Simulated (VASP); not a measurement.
Input and output of a VASP PBE single-point calculation on CdO (distorted zincblende)

INCAR

```
EDIFF = 1E-7
IBRION = -1
LCHARG = .FALSE.
ENCUT = 520
NSW = 0
GGA = PE
LASPH = .TRUE.
PREC = Accurate
NELM = 120
LWAVE = .FALSE.
LREAL = .FALSE.
ISIF = 2
ISMEAR = -1
SIGMA = 0.02
NBANDS = 16
```

KPOINTS

```
KPOINTS created by Atomic Simulation Environment
0
Gamma
8 8 8
0 0 0
```

POSCAR

```
Cd O
 1.0000000000000000
     0.0042000000000000    2.5518000000000001    2.5468999999999999
     2.5802999999999998   -0.0679000000000000    2.6190000000000002
     2.5280999999999998    2.5718000000000001   -0.0157000000000000
 Cd  O
   1   1
Cartesian
  0.0430552800000000  0.0162021900000000  0.0312736200000000
  1.2878646600000001  1.2361778600000000  1.2658504000000002
```

VASP ran with the recommended PBE PAW datasets (18 valence electrons in the cell).

Command

```
mpirun -np 1 vasp_std
```

From OUTCAR

```
k-points           NKPTS =    260   k-points in BZ     NKDIM =    260   number of bands    NBANDS=     16

   NELECT =      18.0000    total number of electrons

   dimension x,y,z NGX =    28 NGY =   28 NGZ =   28
   dimension x,y,z NGXF=    56 NGYF=   56 NGZF=   56

  energy-cutoff  :      520.00
  volume of cell :       34.31
      direct lattice vectors                 reciprocal lattice vectors
     0.004200000  2.551800000  2.546900000    -0.196287471  0.194163451  0.198420870
     2.580300000 -0.067900000  2.619000000     0.192081682 -0.187671886  0.187716195
     2.528100000  2.571800000 -0.015700000     0.199832302  0.191224351 -0.191921785

 k-points in reciprocal lattice and weights: KPOINTS created by Atomic Simulation Env
   0.00000000  0.00000000  0.00000000       0.002
   0.12500000  0.00000000  0.00000000       0.004
   0.25000000  0.00000000  0.00000000       0.004
   0.37500000  0.00000000  0.00000000       0.004
   0.50000000  0.00000000  0.00000000       0.002
  -0.00000000  0.12500000 -0.00000000       0.004
   0.12500000  0.12500000 -0.00000000       0.004
   0.25000000  0.12500000 -0.00000000       0.004
   ...

 E-fermi :   0.0916

 k-point     1 :       0.0000    0.0000    0.0000
  band No.  band energies     occupation
      1     -16.5830      2.00000
      2      -6.9649      2.00000
      3      -6.8496      2.00000
      4      -6.8215      2.00000
      5      -6.0976      2.00000
      6      -6.0833      2.00000
      7      -0.2814      2.00000
      8      -0.0258      1.99438
      9       0.0559      1.71274
     10       0.1188      0.40955
     11      11.5078      0.00000
     12      12.2175      0.00000
     13      12.4691      0.00000
     14      16.7791      0.00000
     15      17.3655      0.00000
     16      17.6065      0.00000

 k-point     2 :       0.1250    0.0000    0.0000
  band No.  band energies     occupation
      1     -16.5455      2.00000
      2      -6.9196      2.00000
      3      -6.8139      2.00000
      4      -6.7689      2.00000
      5      -6.1016      2.00000
      6      -6.0896      2.00000
      7      -1.0595      2.00000
      8      -0.1003      1.99986
      9      -0.0102      1.98778
     10       0.9386      0.00000
     11      10.8935      0.00000
     12      11.6764      0.00000
     13      12.4077      0.00000
     14      16.0585      0.00000
     15      16.6318      0.00000
     16      17.1867      0.00000

 k-point     3 :       0.2500    0.0000    0.0000
  band No.  band energies     occupation
      1     -16.4564      2.00000
      2      -6.8099      2.00000
      3      -6.7450      2.00000
      4      -6.5710      2.00000
      5      -6.0870      2.00000
      6      -6.0802      2.00000
      7      -2.0961      2.00000
      8      -0.2824      2.00000
      9      -0.2386      2.00000
     10       2.1357      0.00000
     11       8.8569      0.00000
     12      11.5779      0.00000
     13      12.4023      0.00000
     14      15.0766      0.00000
     15      16.4175      0.00000
     16      16.9720      0.00000

 k-point     4 :       0.3750    0.0000    0.0000
  band No.  band energies     occupation
      1     -16.3697      2.00000
      2      -6.7247      2.00000
      3      -6.7132      2.00000
      4      -6.1716      2.00000
      5      -6.0338      2.00000
      6      -6.0156      2.00000
      7      -3.1603      2.00000
      8      -0.5046      2.00000
      9      -0.4439      2.00000
     10       3.4003      0.00000
     11       7.1761      0.00000
     12      11.3134      0.00000
     13      12.2160      0.00000
     14      14.5747      0.00000
     15      16.9830      0.00000
     16      17.5279      0.00000

 k-point     5 :       0.5000    0.0000    0.0000
  band No.  band energies     occupation
      1     -16.3345      2.00000
      2      -6.7112      2.00000
      3      -6.7017      2.00000
      4      -6.0021      2.00000
      5      -5.9749      2.00000
      6      -5.8531      2.00000
      7      -3.7260      2.00000
      8      -0.6082      2.00000
      9      -0.5239      2.00000
     10       4.1367      0.00000
     11       6.3530      0.00000
     12      11.1705      0.00000
     13      12.1022      0.00000
     14      14.4349      0.00000
     15      17.4436      0.00000
     16      17.9730      0.00000

 k-point     6 :      -0.0000    0.1250   -0.0000
  band No.  band energies     occupation
      1     -16.5500      2.00000
      2      -6.9290      2.00000
      3      -6.8142      2.00000
      4      -6.7751      2.00000
      5      -6.0970      2.00000
      6      -6.0848      2.00000
      7      -1.1324      2.00000
      8      -0.0070      1.98567
      9      -0.0009      1.98059
     10       0.9085      0.00000
     11      10.3428      0.00000
     12      12.2688      0.00000
     13      12.5216      0.00000
     14      16.2594      0.00000
     15      17.1433      0.00000
     16      17.2471      0.00000

 k-point     7 :       0.1250    0.1250   -0.0000
  band No.  band energies     occupation
      1     -16.5346      2.00000
      2      -6.9108      2.00000
      3      -6.8051      2.00000
      4      -6.7368      2.00000
      5      -6.1315      2.00000
      6      -6.0669      2.00000
      7      -1.1036      2.00000
      8      -0.2258      2.00000
      9      -0.1266      1.99996
     10       1.1627      0.00000
     11      10.8765      0.00000
     12      11.7057      0.00000
     13      12.1367      0.00000
     14      14.5049      0.00000
     15      18.1954      0.00000
     16      18.6979      0.00000

 k-point     8 :       0.2500    0.1250   -0.0000
  band No.  band energies     occupation
      1     -16.4610      2.00000
      2      -6.8156      2.00000
      3      -6.7273      2.00000
      4      -6.5954      2.00000
      5      -6.1542      2.00000
      6      -6.0448      2.00000
      7      -1.8105      2.00000
      8      -0.4252      2.00000
      9      -0.3747      2.00000
     10       2.1008      0.00000
     11       9.5376      0.00000
     12      11.3004      0.00000
     13      12.0250      0.00000
     14      13.8329      0.00000
     15      17.2615      0.00000
     16      18.6470      0.00000

 k-point     9 :       0.3750    0.1250    0.0000
  band No.  band energies     occupation
      1     -16.3744      2.00000
      2      -6.7133      2.00000
      3      -6.6646      2.00000
      4      -6.3240      2.00000
      5      -6.0662      2.00000
      6      -5.9975      2.00000
      7      -2.7995      2.00000
      8      -0.6797      2.00000
      9      -0.5958      2.00000
     10       3.3614      0.00000
     11       7.7479      0.00000
     12      10.7474      0.00000
     13      11.9778      0.00000
     14      14.4298      0.00000
     15      16.8321      0.00000
     16      18.5658      0.00000

 k-point    10 :       0.5000    0.1250    0.0000
  band No.  band energies     occupation
      1     -16.3250      2.00000
      2      -6.6996      2.00000
      3      -6.6438      2.00000
      4      -6.1049      2.00000
      5      -5.9835      2.00000
      6      -5.7931      2.00000
      7      -3.5498      2.00000
      8      -0.8923      2.00000
      9      -0.6881      2.00000
     10       4.4999      0.00000
     11       6.4954      0.00000
     12      10.3119      0.00000
     13      11.9777      0.00000
     14      14.8908      0.00000
     15      17.1671      0.00000
     16      18.4614      0.00000

 k-point    11 :      -0.3750    0.1250    0.0000
  band No.  band energies     occupation
      1     -16.3394      2.00000
      2      -6.7041      2.00000
      3      -6.6655      2.00000
      4      -6.1291      2.00000
      5      -6.0384      2.00000
      6      -5.8576      2.00000
      7      -3.3282      2.00000
      8      -0.9631      2.00000
      9      -0.5552      2.00000
     10       4.1741      0.00000
     11       6.9157      0.00000
     12      10.0509      0.00000
     13      12.2038      0.00000
     14      15.3594      0.00000
     15      17.4788      0.00000
     16      17.6015      0.00000

 k-point    12 :      -0.2500    0.1250   -0.0000
  band No.  band energies     occupation
      1     -16.4099      2.00000
      2      -6.7663      2.00000
      3      -6.7014      2.00000
      4      -6.4394      2.00000
      5      -6.1119      2.00000
      6      -5.9972      2.00000
      7      -2.4380      2.00000
      8      -0.7964      2.00000
      9      -0.2942      2.00000
     10       2.9336      0.00000
     11       8.4193      0.00000
     12      10.0903      0.00000
     13      12.6611      0.00000
     14      15.8005      0.00000
     15      16.2344      0.00000
     16      17.9534      0.00000

 ...

  Total        0.1360397      0.0944258      0.0716080      0.6817373      0.7739734      0.1117143
  in kB        6.3527978      4.4095064      3.3439568     31.8358389     36.1430875      5.2168451
  external PRESSURE =       4.7020870 kB  Pullay stress =       0.0000000 kB

 POSITION                                       TOTAL-FORCE (eV/Angst)
 -----------------------------------------------------------------------------------
      0.04306      0.01620      0.03127        -0.434203     -0.225682     -0.441443
      1.28786      1.23618      1.26585         0.434203      0.225682      0.441443
 -----------------------------------------------------------------------------------
    total drift:                               -0.000347      0.000088      0.000021

  FREE ENERGIE OF THE ION-ELECTRON SYSTEM (eV)
  ---------------------------------------------------
  free  energy   TOTEN  =        -7.6559987321 eV

  energy  without entropy=       -7.6558973507  energy(sigma->0) =       -7.65594804
```

The gap between bands v and c on the k mesh is 0.06 eV and the least direct gap on the k mesh is 0.06 eV. The pressure is 0.5 GPa. The largest force is 0.66 eV/Å.

Band v is the last that the valence electrons fill when counted band by band, and c is the next.

The run took about 92 s on one core of a shared host (Intel Xeon Platinum 8488C) and held 0.27 GiB at most.
